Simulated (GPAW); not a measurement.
Runs of GPAW 26.7.0 on Nb. Symmetry: Pm-3m, No. 221, cubic system. Conventional cell: a = 2.720 Å, b = 2.720 Å, c = 2.720 Å, α = 90.00°, β = 90.00°, γ = 90.00°. Nb (site symmetry m-3m) is surrounded by 6 Nb at 2.72 Å. The cell was built by a generator and needn't be a form met in nature.

```tsv
level	potentials or basis	eigensolver	gap on the mesh (eV)	pressure (GPa)	relaxed volume (Å³/atom)
AM05	PAW data sets generated in the run's folder for this functional, pw	-	none	0.2	(b)
r2SCAN	GPAW PAW data sets (gpaw-data 1.2.1), pw	-	none	0.0	(a)
PW91	PAW data sets generated in the run's folder for this functional, pw	-	none	0.0	19.78
LDA	the program's PAW data sets (release 1.2.1) made for this functional, pw	-	none	0.0	18.60
RPBE	the program's PAW data sets (release 1.2.1) made for this functional, pw	-	none	0.2	20.17
TPSS	GPAW PAW data sets (gpaw-data 1.2.1), pw	davidson	none	0.0	19.46
SCAN	GPAW PAW data sets (gpaw-data 1.2.1), pw	-	none	0.0	19.46
revPBE	the program's PAW data sets (release 1.2.1) made for this functional, pw	-	none	-0.1	20.09
```

Alike in all rows: task relaxation of cell and atoms; no spin polarisation; cell relaxed; k mesh 8 × 8 × 8; cutoff (eV) 600; smearing fermi-dirac 0.05 eV.

Question: Estimate the missing entries.

Answer: (a) 19.60; (b) 18.96.

Caveats: the real-space grid changes only in steps as the cell moves; the PAW data sets were made with another functional, which shifts forces and pressure a little (some runs).

A k mesh can miss the band edges, and the runs leave out spin-orbit coupling on Nb.

A gap of «none» marks a metal or a gap under the smearing width.

Runs at the PBE level aren't shown here.

Cost: 8 timed runs behind this needed 9.3 to 57 s of wall time each (median 17 s), on one thread of Arm Neoverse V1. For example: revPBE cell relaxation, 9.3 s; RPBE cell relaxation, 9.6 s; AM05 cell relaxation, 17 s; LDA cell relaxation, 18 s; SCAN cell relaxation, 57 s; TPSS cell relaxation, 57 s. This isn't a like-for-like benchmark. The hosts were shared with other jobs, which can slow a run.
